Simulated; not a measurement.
**Competing defect configurations in zincblende InP, charge +1**

Calculated with an electronic-structure code (density functional theory, PAW, plane waves); no spin–orbit coupling unless a column names it. Supercell In32P32Na, charge +1, a = 11.756 Å, b = 11.756 Å, c = 11.756 Å, α = 90.00°, β = 90.00°, γ = 90.00°, the single k point (¼, ¼, ¼) without its symmetry partners. All starts hold the same atoms, so total energies compare directly. Each was relaxed with PBEsol in a fixed cell; other functionals are single points on PBEsol atoms.

Starts (places in fractions of the cell):
- start 1: an added Na started as a split pair with an In atom at (0.500, 0.500, 0.500)
- start 2: Na started on an In site and In started in the widest void, 2.55 Å apart on the ideal sites at (0.500, 0.500, 0.500; 0.375, 0.375, 0.375)
- start 3: Na started in the widest void at (0.375, 0.375, 0.375)
- start 4: Na started midway between two neighbours at (0.562, 0.562, 0.562)
- start 5: Na started on a P site and P started in the widest void, 2.94 Å apart on the ideal sites at (0.625, 0.625, 0.625; 0.625, 0.625, 0.375)
- start 6: Na started at a second open point at (0.500, 0.500, 0.750)

**Question.** Which start is likely to end lowest, and by about how much?

**Answer.** PBEsol: start 2, start 4, start 5, start 6 (one structure), by 0.15 eV over the next; r²SCAN: start 2, start 4, start 5, start 6 (one structure), by 0.15 eV over the next.

```tsv
start	PBEsol energy above the lowest (eV)	r²SCAN energy above the lowest (eV)	moment (μB; PBEsol, r²SCAN)	nearest atoms at the end (Å)
start 1	0.15	0.15	0 (no spin)	In 2.78, In 2.78, In 2.78, In 2.78
start 2	0.00	0.00	0 (no spin)	P 2.60, P 2.61, P 2.61, P 2.62
start 3	0.15	0.15	0 (no spin)	In 2.77, In 2.77, In 2.78, In 2.78
start 4	0.00	0.00	0 (no spin)	P 2.61, P 2.61, P 2.61, P 2.61
start 5	0.00	0.00	0 (no spin)	P 2.60, P 2.61, P 2.61, P 2.62
start 6	0.00	0.00	0 (no spin)	P 2.60, P 2.60, P 2.61, P 2.62
```

The functionals agree on the lowest. By r²SCAN the Boltzmann weight of the second against the lowest is about 0.2 at 1000 K, before site counts and vibrations. In start 1, start 2, start 4, start 5 an atom moved over 1.2 Å, so the end is another structure than the start's name says.

Nearest atoms count from the first placed atom, else from the first vacant site. Each end is a point of small forces, not tested as a minimum, and a lower structure may exist that no start reached.

Wall time of the runs with 65 atoms in the input: r2SCAN single point (6 runs), 4.5 to 6.9 s each; PBEsol relaxation (6 runs), 6.6 to 20 s each. They ran on one NVIDIA GB200 or GB300 GPU, with 8 threads of Arm Neoverse V2. Launch command of the longest: `dft run in.yaml --threads 8 --pin off --max-ram 118750MiB --runs-dir r --events-out ev --progress --plain --backend cuda --devices 0, --max-vram 170GiB`. This isn't a like-for-like benchmark. The hosts were shared with other jobs. The program was a development build.
